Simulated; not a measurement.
Zn3CdS4 (Pmn2_1)

Level of theory: DFT PBE, scalar-relativistic, plane waves, PAW.

Cutoff 420 eV; k points 4×4×4 on the computed 16-atom cell (Γ-centred); Gaussian smearing, width 0.02 eV; no spin polarisation.

The structure is relaxed at this level of theory with its symmetry kept, and needn't be the ground state of this composition.

```
Zn Cd S
1.0
     7.86041    0.00000    0.00000
     0.00000    6.80333    0.00000
     0.00000    0.00000    6.43563
Zn Cd S
6 2 8
Direct
  0.75089 0.66431 0.50050
  0.24911 0.66431 0.50050
  0.00000 0.17390 0.50182
  0.25089 0.33569 0.00050
  0.74911 0.33569 0.00050
  0.50000 0.82610 0.00182
  0.50000 0.16457 0.50271
  0.00000 0.83543 0.00271
  0.23705 0.34181 0.36759
  0.00000 0.83892 0.40042
  0.50000 0.81143 0.36887
  0.76295 0.34181 0.36759
  0.50000 0.16108 0.90042
  0.00000 0.18857 0.86887
  0.73705 0.65819 0.86759
  0.26295 0.65819 0.86759
```

| Property | Result |
| --- | --- |
| Space group | Pmn2_1 (No. 31) |
| Volume per atom | 145.2 bohr³ |
| Formation energy from the elements' standard states (uncorrected) | -0.773 eV/atom |
| Kohn–Sham band gap | 1.74 eV, direct at Γ |
| Orbital (Löwdin) character of the top 1 eV of the valence band | S 3p 89 % |
| Orbital (Löwdin) character of the lowest 1 eV of the conduction band | Zn 4s 36 %, S 3s 23 %, Cd 5s 20 %, S 3p 18 % |
| Electron masses at the edge by direction of the standard setting (m_e; one valley, along these axes only; no spin-orbit coupling) | x: 0.16; y: 0.17; z: 0.15 |
| Hole masses at the edge by direction of the standard setting (m_e; one valley, along these axes only; no spin-orbit coupling) | x: 0.16, 1.8; y: 1.7, 0.16; z: 1.7, 1.6 |
| Bulk modulus | 65 GPa |
| Its pressure derivative | 4.4 |

The cell was found from a proposed guess, not taken from experiment. Kohn–Sham gaps at this level usually fall short of measured ones. Löwdin shares on free-atom orbitals overweight diffuse shells in the empty bands.

Wall-clock times with 16 atoms in the input, where recorded: PBE cell relaxation (2 runs), 65 s to 6.3 min each; PBE single point, 11 min. They ran on one thread of Intel Xeon Platinum 8259CL (Skylake/Cascade Lake). Launch command: `dft run input.yaml --threads 1 --pin off --max-ram 2560MiB --backend cpu --events-out ev --progress --plain --runs-dir out`. This isn't a like-for-like benchmark. The hosts were shared, so the times are rough. The program was a development build.
